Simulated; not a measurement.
Cu Kα1 powder pattern (kinematic, no thermal factors).
```json
{"2θ (°)": "18.76", "relative intensity": "100"}
{"2θ (°)": "26.65", "relative intensity": "87"}
{"2θ (°)": "32.79", "relative intensity": "2"}
{"2θ (°)": "38.04", "relative intensity": "54"}
{"2θ (°)": "42.74", "relative intensity": "51"}
{"2θ (°)": "47.05", "relative intensity": "39"}
{"2θ (°)": "54.89", "relative intensity": "36"}
{"2θ (°)": "58.53", "relative intensity": "26"}
{"2θ (°)": "62.03", "relative intensity": "17"}
{"2θ (°)": "65.42", "relative intensity": "2"}
{"2θ (°)": "68.73", "relative intensity": "12"}
{"2θ (°)": "71.96", "relative intensity": "11"}
{"2θ (°)": "75.13", "relative intensity": "20"}
{"2θ (°)": "81.35", "relative intensity": "6"}
{"2θ (°)": "84.42", "relative intensity": "15"}
{"2θ (°)": "87.47", "relative intensity": "11"}
```

The pattern is computed from a structure relaxed with the program, DFT PBE, scalar-relativistic, plane waves, PAW. No spin polarisation. Its elements are Cl, W.

Q: Give the structure.

A: WCl₄.
Space group Pm-3m (No. 221). a = 4.727 Å, b = 4.727 Å, c = 4.727 Å, α = 90.00°, β = 90.00°, γ = 90.00°
| atom | site | symmetry | x | y | z |
| --- | --- | --- | --- | --- | --- |
| W | 1b | m-3m | 0.5000 | 0.5000 | 0.5000 |
| Cl | 3c | 4/mm.m | 0.0000 | 0.5000 | 0.5000 |
| Cl | 1a | m-3m | 0.0000 | 0.0000 | 0.0000 |

A pattern alone doesn't exclude other cells with like lines; this is the one computed.

Another cell of WCl4 relaxed alike, in P31m, lies 0.40 eV/atom lower, so this cell isn't the stable form at this level.

The structure comes from a generated guess; another structure or a mixture of phases may lie lower.

Wall-clock times with 5 atoms in the input, where recorded: PBE cell relaxation (2 runs), 10 to 29 s each; PBE single point, 46 s. They ran on one thread of Intel Xeon 6975P-C (Granite Rapids). Launch command: `dft run input.yaml --threads 1 --pin off --max-ram 2560MiB --backend cpu --events-out ev --progress --plain --runs-dir out`. Each time covers all that its run computed. The hosts were shared with other jobs. The program was a development build.
